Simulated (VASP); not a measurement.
# A VASP study of BaTiO3 (PBEsol): structure first, properties next, part 3 of 8

How well does PBEsol reproduce what experiment finds for BaTiO3? The cell is relaxed first, and properties follow on it. The start is a cell from a database of measured crystal structures.

VASP 6.6.1, plane waves and PAW; the level of theory is named at each step.

So far, gap on the k-mesh (eV): step 2 (relaxing cell and atoms (PBEsol)) 1.76. The relaxed cell has a = 3.968, c = 4.068 Å (conventional setting).

The database entry behind the starting cell differs from later determinations by our own check (c/a about 0.6 % short), so it need not match the best structure at ambient conditions.

### Step 5. Density of states (PBEsol)

Level of this step: PBEsol; plane waves and PAW (Ba_sv, Ti_sv, O) (VASP).

A density of states needs more k-points than a total energy; ISMEAR = -5 takes tetrahedra, and LORBIT projects the states on the PAW spheres. The mesh is finer than in the run before.

INCAR

```
SYSTEM = BaTiO3
PREC = Accurate
ENCUT = 520
EDIFF = 1E-06
NELM = 100
ISMEAR = -5
SIGMA = 0.05
LREAL = .FALSE.
ALGO = Normal
GGA = PS
NBANDS = 35
LORBIT = 11
LWAVE = .FALSE.
LCHARG = .FALSE.
KPAR = 4
NEDOS = 2001
```

POSCAR

```
BaTiO3
1.0
    3.9682067146      0.0000000000      0.0000000000
    0.0000000000      3.9682067146      0.0000000000
    0.0000000000      0.0000000000      4.0683841464
Ba Ti O
1 1 3
Direct
    0.0000000000      0.0000000000      0.9984746544
    0.5000000000      0.5000000000      0.4817189877
    0.5000000000      0.5000000000      0.0291996138
    0.5000000000      0.0000000000      0.5168033721
    0.0000000000      0.5000000000      0.5168033721
```

KPOINTS

```
Automatic mesh
0
Gamma
8 8 8
0 0 0
```

The projector-augmented-wave data sets are Ba_sv, Ti_sv and O (PBE family, release 64).

Launch:

```console
$ mpirun -np 4 vasp_std
```

The program printed:

```text
[... set-up lines as in an earlier step ...]
 entering main loop
       N       E                     dE             d eps       ncg     rms          rms(c)
DAV:   1     0.397589520531E+03    0.39759E+03   -0.19947E+04  5258   0.124E+03
DAV:   2    -0.102179005934E+02   -0.40781E+03   -0.38002E+03  5631   0.353E+02
DAV:   3    -0.501956647213E+02   -0.39978E+02   -0.39334E+02  7408   0.110E+02
DAV:   4    -0.520301241074E+02   -0.18345E+01   -0.18259E+01  7521   0.193E+01
DAV:   5    -0.520703481789E+02   -0.40224E-01   -0.40204E-01  6908   0.250E+00    0.233E+01
DAV:   6    -0.425824428989E+02    0.94879E+01   -0.28010E+01  6709   0.531E+01    0.101E+01
DAV:   7    -0.421743592940E+02    0.40808E+00   -0.58500E+00  6049   0.182E+01    0.724E+00
DAV:   8    -0.420072592244E+02    0.16710E+00   -0.81959E-01  6381   0.804E+00    0.246E+00
DAV:   9    -0.420541565273E+02   -0.46897E-01   -0.17773E-01  7216   0.256E+00    0.212E+00
DAV:  10    -0.420092349657E+02    0.44922E-01   -0.27684E-01  5758   0.477E+00    0.627E-01
DAV:  11    -0.420014031297E+02    0.78318E-02   -0.25789E-02  6128   0.152E+00    0.127E-01
DAV:  12    -0.420014901339E+02   -0.87004E-04   -0.94969E-04  6419   0.216E-01    0.400E-02
DAV:  13    -0.420014989035E+02   -0.87696E-05   -0.70994E-05  6445   0.604E-02    0.158E-02
DAV:  14    -0.420014951681E+02    0.37354E-05   -0.13211E-05  7512   0.247E-02    0.888E-03
DAV:  15    -0.420014946240E+02    0.54414E-06   -0.26986E-06  5630   0.109E-02
   1 F= -.42001495E+02 E0= -.42001495E+02  d E =0.000000E+00
```

The job ended after 36 s (4 MPI ranks of Intel Xeon Platinum 8259CL at 2.50GHz (Skylake/Cascade Lake), shared host; peak memory 1.1 GiB; 2.3 min of CPU time).

From OUTCAR (step 5):

```text
   k-points           NKPTS =     75   k-points in BZ     NKDIM =     75   number of bands    NBANDS=     35

   NELECT =      40.0000    total number of electrons

 E-fermi :   3.8283

 k-point     1 :       0.0000    0.0000    0.0000
  band No.  band energies     occupation
    ...
     16       2.3403      2.00000
     17       2.5458      2.00000
     18       3.2645      2.00000
     19       3.3795      2.00000
     20       3.3795      2.00000
     21       5.5729      0.00000
     22       5.9758      0.00000
     23       5.9758      0.00000
     24       7.9526      0.00000
     25       8.0651      0.00000
    ...

  Total       -0.0329559     -0.0329559     -0.0207949      0.0000000      0.0000000      0.0000000
  in kB       -0.8242021     -0.8242021     -0.5200646      0.0000000      0.0000000      0.0000000
  external PRESSURE =      -0.7228229 kB  Pullay stress =       0.0000000 kB

 POSITION                                       TOTAL-FORCE (eV/Angst)
 -----------------------------------------------------------------------------------
      0.00000      0.00000      4.06218         0.000000     -0.000000     -0.003468
      1.98410      1.98410      1.95982         0.000000      0.000000      0.002847
      1.98410      1.98410      0.11880         0.000000     -0.000000      0.004748
      1.98410      0.00000      2.10255         0.000000     -0.000000     -0.002064
      0.00000      1.98410      2.10255        -0.000000     -0.000000     -0.002064
 -----------------------------------------------------------------------------------
    total drift:                                0.000000      0.000000     -0.000112

  FREE ENERGIE OF THE ION-ELECTRON SYSTEM (eV)
  ---------------------------------------------------
  free  energy   TOTEN  =       -42.0014946240 eV

  energy  without entropy=      -42.0014946240  energy(sigma->0) =      -42.00149462

[... 7 parts as in an earlier step ...]

[... 9 further parts left out ...]
```

This step gave:

| Property | Result |
| --- | --- |
| irreducible k-points | 75 |
| Fermi energy | 3.828 eV |
| pressure | -0.07228 GPa |
| gap on the k-mesh | 1.762 eV |

The density of states has structure finer than the step of the table below, so its rows give means over 1 eV, whole bins alone (the curve runs from -12.0 to 6.97 eV). Peaks (eV: height): total -10.0: 12.1, -9.8: 10.4, -2.9: 8.67, -2.6: 9.57; O p -2.9: 4.50, -2.6: 4.57, -1.1: 5.00, -0.8: 4.34; Ti d -2.6: 1.13, 3.6: 5.48, 4.7: 1.37; Ba p -10.0: 10.4, -9.8: 9.20; Ba d -2.9: 0.274.

States under -12.0 eV and over 7.0 eV are left out. Density of states against energy, zero at the valence-band top; means over each step; 7 of 8 lines; values in states/eV/cell:

```csv
energy (eV),total,O p,Ti d,Ba p,Ba d,Ti p,Ti s
-11,0.324,0.0108,0.00207,0.259,2.5e-4,8.0e-5,7.2e-6
-10,5.69,0.0925,0.0169,4.88,0.00269,0.00300,9.5e-4
-9,0,0,0,0,0,0,0
-8,0,0,0,0,0,0,0
-7,0,0,0,0,0,0,0
-6,0,0,0,0,0,0,0
-5,0.00845,0.00439,2.8e-4,0,2.7e-5,4.8e-5,0.00127
-4,3.13,1.55,0.545,0.0260,0.0339,0.0455,0.122
-3,5.75,2.91,0.697,0.212,0.133,0.174,0.0277
-2,3.08,1.72,0.249,0.0841,0.0668,0.0568,0.0194
-1,5.35,3.55,0.141,0.113,0.0790,0.0371,0.00766
0,0.711,0.517,0.00292,0.00387,0.00822,8.3e-4,2.0e-5
1,0,0,0,0,0,0,0
2,0.539,0.0404,0.402,2.6e-4,0.00856,8.0e-4,1.7e-4
3,3.05,0.369,2.25,0.00360,0.0367,0.00362,0.00123
4,2.64,0.332,2.00,0.00635,0.0330,0.00460,9.8e-4
5,1.51,0.135,1.07,6.8e-4,0.0610,0.0230,0.0139
6,1.76,0.238,0.811,0.00308,0.290,0.0289,0.0155
```

The gap on this mesh is 1.76 eV. In the top eV of the valence band the largest shares in the PAW spheres are O p 69 %. The rest lies in smaller channels or between the spheres.

### Step 6. Vibrations at Γ (PBEsol)

Zone-centre modes test whether the atoms sit at a minimum within this cell. IBRION = 8 takes the force constants from linear response, which needs tightly converged orbitals.

INCAR

```
SYSTEM = BaTiO3
PREC = Accurate
ENCUT = 520
EDIFF = 1E-08
NELM = 100
ISMEAR = 0
SIGMA = 0.05
LREAL = .FALSE.
ALGO = Normal
GGA = PS
NBANDS = 26
LORBIT = 11
LWAVE = .FALSE.
LCHARG = .FALSE.
KPAR = 4
IBRION = 8
LEPSILON = .TRUE.
ISIF = 2
```

POSCAR is that of step 5.

KPOINTS

```
Automatic mesh
0
Gamma
6 6 6
0 0 0
```

Launch:

```console
$ mpirun -np 4 vasp_std
```

The program printed:

```text
[... set-up lines as in an earlier step ...]
 entering main loop
       N       E                     dE             d eps       ncg     rms          rms(c)
DAV:   1     0.444293200540E+03    0.44429E+03   -0.21179E+04  2080   0.167E+03
DAV:   2    -0.635840262444E+01   -0.45065E+03   -0.43501E+03  2536   0.454E+02
DAV:   3    -0.498933933784E+02   -0.43535E+02   -0.42736E+02  2934   0.139E+02
DAV:   4    -0.520066048675E+02   -0.21132E+01   -0.21100E+01  3086   0.264E+01
DAV:   5    -0.520703288514E+02   -0.63724E-01   -0.63713E-01  2898   0.349E+00    0.233E+01
DAV:   6    -0.421984981412E+02    0.98718E+01   -0.60014E+01  3084   0.715E+01    0.995E+00
DAV:   7    -0.421597315236E+02    0.38767E-01   -0.10329E+01  2818   0.233E+01    0.685E+00
DAV:   8    -0.419944641491E+02    0.16527E+00   -0.10435E+00  2686   0.970E+00    0.259E+00
DAV:   9    -0.420135588048E+02   -0.19095E-01   -0.22228E-01  2724   0.302E+00    0.106E+00
DAV:  10    -0.420045425944E+02    0.90162E-02   -0.87414E-02  2776   0.250E+00    0.528E-01
DAV:  11    -0.420016019867E+02    0.29406E-02   -0.15749E-02  3154   0.103E+00    0.886E-02
DAV:  12    -0.420014636842E+02    0.13830E-03   -0.10452E-03  2414   0.314E-01    0.381E-02
DAV:  13    -0.420014690186E+02   -0.53345E-05   -0.38477E-04  3016   0.189E-01    0.454E-02
DAV:  14    -0.420014398327E+02    0.29186E-04   -0.10537E-04  2378   0.686E-02    0.126E-02
DAV:  15    -0.420014378304E+02    0.20024E-05   -0.18547E-05  2882   0.288E-02    0.363E-03
DAV:  16    -0.420014380293E+02   -0.19892E-06   -0.18739E-06  2652   0.121E-02    0.492E-03
DAV:  17    -0.420014377027E+02    0.32659E-06   -0.65425E-07  2996   0.765E-03    0.820E-04
DAV:  18    -0.420014377217E+02   -0.18954E-07   -0.46363E-08  2468   0.168E-03    0.896E-04
DAV:  19    -0.420014377140E+02    0.76034E-08   -0.13516E-08  1760   0.125E-03
   1 F= -.42001438E+02 E0= -.42001438E+02  d E =-.300225E-24
 Linear response reoptimize wavefunctions to high precision
DAV:   1    -0.420014377115E+02    0.25552E-08   -0.58722E-09  2246   0.568E-04
DAV:   2    -0.420014377115E+02   -0.25466E-10   -0.59891E-10  1272   0.183E-04
 Linear response G [H, r] |phi>, progress :
  Direction:   1
       N       E                     dE             d eps       ncg     rms
RMM:   1    -0.137156143383E+03   -0.13716E+03   -0.18987E+03  3150   0.670E+02
RMM:   2    -0.142500019698E+03   -0.53439E+01   -0.99734E+01  3816   0.558E+01
RMM:   3    -0.146105921663E+03   -0.36059E+01   -0.27757E+01  4899   0.173E+01
RMM:   4    -0.146700865440E+03   -0.59494E+00   -0.66343E+00  5160   0.760E+00
RMM:   5    -0.146879542186E+03   -0.17868E+00   -0.23641E+00  5291   0.403E+00
RMM:   6    -0.146984289530E+03   -0.10475E+00   -0.11247E+00  5252   0.232E+00
RMM:   7    -0.147025543982E+03   -0.41254E-01   -0.57076E-01  5313   0.145E+00
RMM:   8    -0.147046764731E+03   -0.21221E-01   -0.78705E-01  5291   0.941E-01
RMM:   9    -0.147040988596E+03    0.57761E-02    0.13198E-01  5250   0.635E-01
RMM:  10    -0.147064172329E+03   -0.23184E-01    0.12304E-02  5155   0.444E-01
RMM:  11    -0.147090404498E+03   -0.26232E-01   -0.30003E-01  5096   0.313E-01
RMM:  12    -0.147078208928E+03    0.12196E-01   -0.11943E-01  5038   0.229E-01
RMM:  13    -0.147065976496E+03    0.12232E-01    0.26731E-02  5015   0.170E-01
RMM:  14    -0.147064912978E+03    0.10635E-02    0.81931E-02  4989   0.131E-01
RMM:  15    -0.147080216443E+03   -0.15303E-01   -0.77623E-02  4934   0.102E-01
RMM:  16    -0.147063811686E+03    0.16405E-01    0.10743E-01  4927   0.829E-02
RMM:  17    -0.147075380400E+03   -0.11569E-01   -0.17647E-02  4864   0.694E-02
RMM:  18    -0.147072507738E+03    0.28727E-02    0.27578E-02  4846   0.598E-02
RMM:  19    -0.147073196563E+03   -0.68882E-03   -0.73255E-03  4824   0.526E-02
RMM:  20    -0.147076068532E+03   -0.28720E-02   -0.31341E-02  4782   0.478E-02
RMM:  21    -0.147073296652E+03    0.27719E-02   -0.34862E-03  4757   0.446E-02
RMM:  22    -0.147073753518E+03   -0.45687E-03   -0.49838E-03  4730   0.424E-02
RMM:  23    -0.147073558737E+03    0.19478E-03   -0.10524E-03  4715   0.407E-02
RMM:  24    -0.147073382499E+03    0.17624E-03   -0.13405E-03  4684   0.395E-02
RMM:  25    -0.147073501771E+03   -0.11927E-03   -0.29202E-03  4700   0.385E-02
RMM:  26    -0.147073494553E+03    0.72180E-05   -0.31412E-03  4696   0.376E-02
 Linear response G [H, r] |phi>, progress :
  Direction:   2
       N       E                     dE             d eps       ncg     rms
RMM:   1    -0.134086064080E+03   -0.13409E+03   -0.12459E+03  3117   0.694E+02
RMM:   2    -0.155324553495E+03   -0.21238E+02   -0.11014E+02  3743   0.581E+01
RMM:   3    -0.160091193452E+03   -0.47666E+01   -0.38699E+01  4774   0.188E+01
RMM:   4    -0.161016199795E+03   -0.92501E+00   -0.96182E+00  5014   0.809E+00
RMM:   5    -0.161206524796E+03   -0.19033E+00   -0.30060E+00  5167   0.415E+00
RMM:   6    -0.161341660634E+03   -0.13514E+00   -0.16373E+00  5124   0.225E+00
RMM:   7    -0.161345593476E+03   -0.39328E-02   -0.46683E-01  5136   0.134E+00
RMM:   8    -0.161388249144E+03   -0.42656E-01    0.12547E-01  5162   0.825E-01
RMM:   9    -0.161387301285E+03    0.94786E-03   -0.29837E-01  5111   0.532E-01
RMM:  10    -0.161420183894E+03   -0.32883E-01   -0.23701E-01  4985   0.357E-01
RMM:  11    -0.161365305076E+03    0.54879E-01    0.42318E-01  4891   0.241E-01
RMM:  12    -0.161397201029E+03   -0.31896E-01    0.79125E-02  4795   0.172E-01
RMM:  13    -0.161404839213E+03   -0.76382E-02    0.10577E-02  4738   0.127E-01
RMM:  14    -0.161414070947E+03   -0.92317E-02   -0.89126E-02  4708   0.961E-02
RMM:  15    -0.161403796459E+03    0.10274E-01    0.23730E-02  4708   0.761E-02
RMM:  16    -0.161405661439E+03   -0.18650E-02   -0.17741E-02  4695   0.632E-02
RMM:  17    -0.161408807406E+03   -0.31460E-02   -0.26217E-02  4628   0.543E-02
RMM:  18    -0.161406852143E+03    0.19553E-02   -0.25851E-02  4594   0.481E-02
RMM:  19    -0.161407763560E+03   -0.91142E-03   -0.19479E-02  4606   0.439E-02
RMM:  20    -0.161409052348E+03   -0.12888E-02   -0.45506E-02  4568   0.413E-02
RMM:  21    -0.161408253168E+03    0.79918E-03   -0.33357E-02  4565   0.396E-02
RMM:  22    -0.161408298493E+03   -0.45325E-04   -0.39573E-02  4548   0.383E-02
RMM:  23    -0.161408313334E+03   -0.14841E-04   -0.41129E-02  4555   0.375E-02
RMM:  24    -0.161408145746E+03    0.16759E-03   -0.36553E-02  4527   0.370E-02
 Linear response G [H, r] |phi>, progress :
  Direction:   3
       N       E                     dE             d eps       ncg     rms
 LRF_COMMUTATOR internal error: the vector H(1)-e(1) S(1) |phi(0)> is not orthog
 onal to |phi(0)> (1.002156792236919E-004,2.220446049250313E-016)
[...]
RMM:  32    -0.372927180597E+00    0.14901E-09   -0.82628E-07  3999   0.515E-04    0.165E-06
RMM:  33    -0.372927180095E+00    0.50180E-09   -0.14687E-07  4279   0.516E-04    0.403E-06
RMM:  34    -0.372927180138E+00   -0.43383E-10   -0.92184E-07  3981   0.516E-04    0.161E-06
RMM:  35    -0.372927178597E+00    0.15413E-08   -0.56887E-07  4202   0.516E-04    0.406E-06
RMM:  36    -0.372927178988E+00   -0.39118E-09   -0.15212E-06  4044   0.517E-04    0.137E-06
RMM:  37    -0.372927177144E+00    0.18446E-08   -0.47360E-07  4492   0.517E-04    0.364E-06
RMM:  38    -0.372927177248E+00   -0.10446E-09   -0.10512E-06  4239   0.517E-04    0.113E-06
RMM:  39    -0.372927176434E+00    0.81458E-09   -0.20941E-07  4258   0.516E-04    0.329E-06
RMM:  40    -0.372927175974E+00    0.45904E-09   -0.11964E-06  4172   0.517E-04    0.132E-06
RMM:  41    -0.372927175585E+00    0.38908E-09   -0.12696E-07  4057   0.517E-04    0.311E-06
RMM:  42    -0.372927175086E+00    0.49958E-09   -0.10895E-06  3970   0.517E-04    0.154E-06
RMM:  43    -0.372927174828E+00    0.25797E-09   -0.22736E-08  3952   0.517E-04    0.304E-06
 first order change of Fermi-energy   0.10956E+00
 force on displaced ion       3 direction 3 :   0.000   0.000 -12.869
 Born effective charge ion    3 direction 3 :   0.000   0.000  -4.621
 Linear response progress:
  Degree of freedom:   7/  9
       N       E                     dE             d eps       ncg     rms          rms(c)
RMM:   1    -0.371493143167E+00   -0.37149E+00    0.21533E-01  8290   0.269E+00
RMM:   2    -0.364813370069E+00    0.66798E-02   -0.16505E-02  7616   0.464E-01    0.983E-02
RMM:   3    -0.366298992472E+00   -0.14856E-02   -0.29190E-03  8356   0.179E-01    0.513E-02
RMM:   4    -0.367750702997E+00   -0.14517E-02   -0.85453E-04  7988   0.117E-01    0.161E-02
RMM:   5    -0.367842512578E+00   -0.91810E-04   -0.25755E-04  9494   0.461E-02    0.494E-03
RMM:   6    -0.367873128702E+00   -0.30616E-04   -0.93975E-05  9853   0.231E-02    0.202E-03
RMM:   7    -0.367854126760E+00    0.19002E-04   -0.51351E-05  9586   0.139E-02    0.111E-03
RMM:   8    -0.367860258926E+00   -0.61322E-05   -0.14554E-05  9694   0.905E-03    0.444E-04
RMM:   9    -0.367864711051E+00   -0.44521E-05   -0.18377E-05  9887   0.609E-03    0.297E-04
RMM:  10    -0.367867411692E+00   -0.27006E-05   -0.17318E-05  9685   0.446E-03    0.131E-04
RMM:  11    -0.367868276639E+00   -0.86495E-06   -0.18637E-07  9973   0.328E-03    0.663E-05
RMM:  12    -0.367869414188E+00   -0.11375E-05   -0.20029E-06 10032   0.254E-03    0.485E-05
RMM:  13    -0.367869546623E+00   -0.13243E-06   -0.53556E-07  9893   0.202E-03    0.241E-05
RMM:  14    -0.367869882170E+00   -0.33555E-06   -0.19316E-06  9971   0.165E-03    0.230E-05
RMM:  15    -0.367870295412E+00   -0.41324E-06   -0.13930E-06  9419   0.141E-03    0.346E-05
RMM:  16    -0.367869920435E+00    0.37498E-06   -0.10802E-06  9255   0.124E-03    0.435E-05
RMM:  17    -0.367870026031E+00   -0.10560E-06   -0.69260E-07 10017   0.110E-03    0.421E-05
RMM:  18    -0.367870089475E+00   -0.63444E-07   -0.10909E-06 10170   0.999E-04    0.498E-05
RMM:  19    -0.367870220290E+00   -0.13082E-06   -0.94524E-07  9572   0.933E-04    0.394E-05
RMM:  20    -0.367870258364E+00   -0.38075E-07   -0.11581E-06 10199   0.876E-04    0.431E-05
 first order change of Fermi-energy  -0.24497E-04
 force on displaced ion       4 direction 1 :  -5.423   0.000   0.004
 Born effective charge ion    4 direction 1 :  -2.140   0.000  -0.000
 Linear response progress:
  Degree of freedom:   8/  9
       N       E                     dE             d eps       ncg     rms          rms(c)
RMM:   1    -0.378050611137E+00   -0.37805E+00    0.24468E-01  9108   0.313E+00
RMM:   2    -0.368917077697E+00    0.91335E-02   -0.14798E-02  7569   0.734E-01    0.163E-01
RMM:   3    -0.371006795329E+00   -0.20897E-02   -0.65692E-03  8317   0.302E-01    0.882E-02
RMM:   4    -0.372878099025E+00   -0.18713E-02   -0.22420E-03  8331   0.200E-01    0.282E-02
RMM:   5    -0.373166397673E+00   -0.28830E-03   -0.45603E-04  9642   0.801E-02    0.777E-03
RMM:   6    -0.373192235130E+00   -0.25837E-04   -0.11601E-04  9915   0.340E-02    0.451E-03
RMM:   7    -0.373164605922E+00    0.27629E-04   -0.26239E-05  9441   0.168E-02    0.178E-03
RMM:   8    -0.373150374625E+00    0.14231E-04   -0.13150E-05  9354   0.918E-03    0.555E-04
RMM:   9    -0.373157014399E+00   -0.66398E-05   -0.12220E-05  9717   0.481E-03    0.412E-04
RMM:  10    -0.373158872265E+00   -0.18579E-05   -0.60086E-06  9750   0.295E-03    0.184E-04
RMM:  11    -0.373156949985E+00    0.19223E-05   -0.84334E-06 10029   0.187E-03    0.857E-05
RMM:  12    -0.373156085733E+00    0.86425E-06   -0.40254E-06 10068   0.132E-03    0.560E-05
RMM:  13    -0.373155650986E+00    0.43475E-06   -0.38664E-06  9927   0.104E-03    0.215E-05
RMM:  14    -0.373155613808E+00    0.37178E-07   -0.22183E-06 10357   0.885E-04    0.228E-05
RMM:  15    -0.373155585053E+00    0.28755E-07   -0.18987E-06 10141   0.796E-04    0.114E-05
RMM:  16    -0.373155535087E+00    0.49965E-07   -0.17057E-06 10277   0.752E-04    0.563E-06
RMM:  17    -0.373155534256E+00    0.83130E-09   -0.15482E-06 10424   0.724E-04    0.565E-06
RMM:  18    -0.373155526826E+00    0.74294E-08   -0.13787E-06 10051   0.712E-04    0.356E-06
RMM:  19    -0.373155523116E+00    0.37100E-08   -0.15091E-06 10187   0.704E-04    0.264E-06
RMM:  20    -0.373155524086E+00   -0.96991E-09   -0.12051E-06  9654   0.699E-04    0.320E-06
RMM:  21    -0.373155523440E+00    0.64597E-09   -0.16789E-06  9327   0.697E-04    0.247E-06
RMM:  22    -0.373155520725E+00    0.27159E-08   -0.11232E-06  9427   0.696E-04    0.278E-06
 first order change of Fermi-energy  -0.27820E-03
 force on displaced ion       4 direction 2 :   0.000  -6.506   0.009
 Born effective charge ion    4 direction 2 :   0.000  -5.651  -0.001
 Linear response progress:
  Degree of freedom:   9/  9
       N       E                     dE             d eps       ncg     rms          rms(c)
RMM:   1    -0.373021504961E+00   -0.37302E+00    0.20048E-01  6661   0.270E+00
RMM:   2    -0.365243427844E+00    0.77781E-02   -0.16478E-02  6187   0.536E-01    0.105E-01
RMM:   3    -0.366738485851E+00   -0.14951E-02   -0.27189E-03  6723   0.178E-01    0.545E-02
RMM:   4    -0.368150240560E+00   -0.14118E-02   -0.84346E-04  6417   0.117E-01    0.172E-02
RMM:   5    -0.368255730965E+00   -0.10549E-03   -0.26666E-04  7522   0.459E-02    0.102E-02
RMM:   6    -0.368290695776E+00   -0.34965E-04   -0.10396E-04  7218   0.266E-02    0.317E-03
RMM:   7    -0.368288171912E+00    0.25239E-05   -0.70154E-05  7664   0.160E-02    0.171E-03
RMM:   8    -0.368290844231E+00   -0.26723E-05   -0.19912E-05  7570   0.103E-02    0.963E-04
RMM:   9    -0.368287559133E+00    0.32851E-05   -0.27068E-05  7556   0.715E-03    0.332E-04
RMM:  10    -0.368288175629E+00   -0.61650E-06   -0.19707E-05  7896   0.515E-03    0.207E-04
RMM:  11    -0.368289130334E+00   -0.95470E-06   -0.16056E-05  7761   0.384E-03    0.149E-04
RMM:  12    -0.368290444131E+00   -0.13138E-05   -0.12118E-05  7780   0.301E-03    0.898E-05
RMM:  13    -0.368290926023E+00   -0.48189E-06   -0.93336E-06  7931   0.237E-03    0.760E-05
RMM:  14    -0.368291720847E+00   -0.79482E-06   -0.86534E-06  7624   0.200E-03    0.220E-05
RMM:  15    -0.368291720932E+00   -0.84949E-10   -0.62499E-06  7844   0.167E-03    0.504E-05
RMM:  16    -0.368291860477E+00   -0.13954E-06   -0.58980E-06  7974   0.147E-03    0.551E-05
RMM:  17    -0.368291998703E+00   -0.13823E-06   -0.46380E-06  7891   0.130E-03    0.772E-05
RMM:  18    -0.368292034917E+00   -0.36215E-07   -0.43775E-06  8238   0.119E-03    0.888E-05
RMM:  19    -0.368292114893E+00   -0.79975E-07   -0.33569E-06  8021   0.110E-03    0.977E-05
RMM:  20    -0.368292164046E+00   -0.49153E-07   -0.32340E-06  7626   0.103E-03    0.947E-05
RMM:  21    -0.368292224287E+00   -0.60241E-07   -0.27613E-06  7664   0.974E-04    0.891E-05
 first order change of Fermi-energy  -0.13644E+00
 force on displaced ion       4 direction 3 :   0.000   0.000  -5.599
 Born effective charge ion    4 direction 3 :   0.000   0.000  -1.933
 Born effective charges drift removed
 Linear response finished
```

It took 18 min on 4 MPI ranks; peak memory 2.6 GiB.

(Part 3 of 8 ends here.)

[Lines on the potential files, build, host, timing and source positions are cut from VASP's logs without a mark.]

[Logs are printed without paths, hosts, clocks, repeated set-up lines and the standing remarks that a program may print on its own settings, such as how far it seeks lower states.]

[Hosts, paths, dates, database ids (printed as entryN), source tags and the programs' standing remarks are cut or masked in the printed files.]

[A measured line is paired with the nearest computed mode of its activity, which favours agreement.]

[In band tables of VASP the shares of atoms and orbitals are scaled to a sum of 1 inside the atoms' spheres.]
